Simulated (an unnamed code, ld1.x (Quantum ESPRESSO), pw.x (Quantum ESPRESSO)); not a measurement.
**Equation-of-state test of one TM potential (Ta)**

ld1.x (Quantum ESPRESSO) 7.5 input, shortened:

```
&input
   title='Ta', zed=73., rel=1, dft='PBESOL', iswitch=3,
   config='[Xe] 4f14 5d3 5f-2 6s1.75 6p0.25'
 /
 &inputp
   pseudotype=2, tm=.true., lloc=0,
   nlcc=.true.
 /
4
6P  2  1   0.25   0.00  4.00  4.00  0.0
5D  3  2   3.00   0.00  1.85  1.85  0.0
5F  4  3  -2.00   0.45  3.85  3.85  0.0
6S  1  0   1.75   0.00  2.15  2.15  0.0
 &test
   configts(1)='5d3 6s1.75 6p0.25'
 /
```

Crystal test: fcc Ta in pw.x 7.5, no spin, 14³ k-points, Fermi–Dirac smearing 0.01 Ry, cutoffs 50/200 Ry. The reference is all-electron LAPW (unnamed code) with the same functional, mesh and smearing; V0 and B0 come from Birch–Murnaghan fits to the pressures at five volumes. Errors are pseudo minus all-electron; Δ is the rms difference of the E(V) curves that follow from these fits, minima aligned, over ±6 % about the mean V0. Mesh and smearing are coarse, so the numbers serve the comparison and aren't converged zero-temperature values; the lattice is a test structure that the element need not adopt.

```csv
V (Å³/atom),P all-electron (GPa),P pseudo (GPa)
17.367,10.42,8.61
17.824,4.57,2.85
18.281,-0.64,-2.27
18.738,-5.27,-6.83
19.195,-9.40,-10.88
```

All-electron: a0 = 4.177 Å (V0 = 18.22 Å³/atom), B0 = 198.7 GPa.

Pseudopotential: mean pressure error (GPa): -1.64; a0 (Å): 4.166; a0 error (%): -0.28; B0 error (%): +1.4; Δ (meV/atom): 6.6. The largest radius (4.00 bohr) exceeds half the bond length (2.79 bohr), so the spheres overlap, which is one possible source of error among others.

**Question.** At the middle volume, how do free energy and pressure move when the wave cutoff is lowered (ecutrho kept at four times it)?

**Answer.**

```tsv
cutoff (Ry)	shift of F (meV/atom)	shift of P (GPa)
22	+419.1	-14.69
30	+23.5	-1.29
40	+6.5	+0.14
```

The run at the middle volume (104 k-points, 8 iterations) took about 7.7 s on one core of a shared host (Neoverse-V1, 32 threads, 247 GiB, load 9).
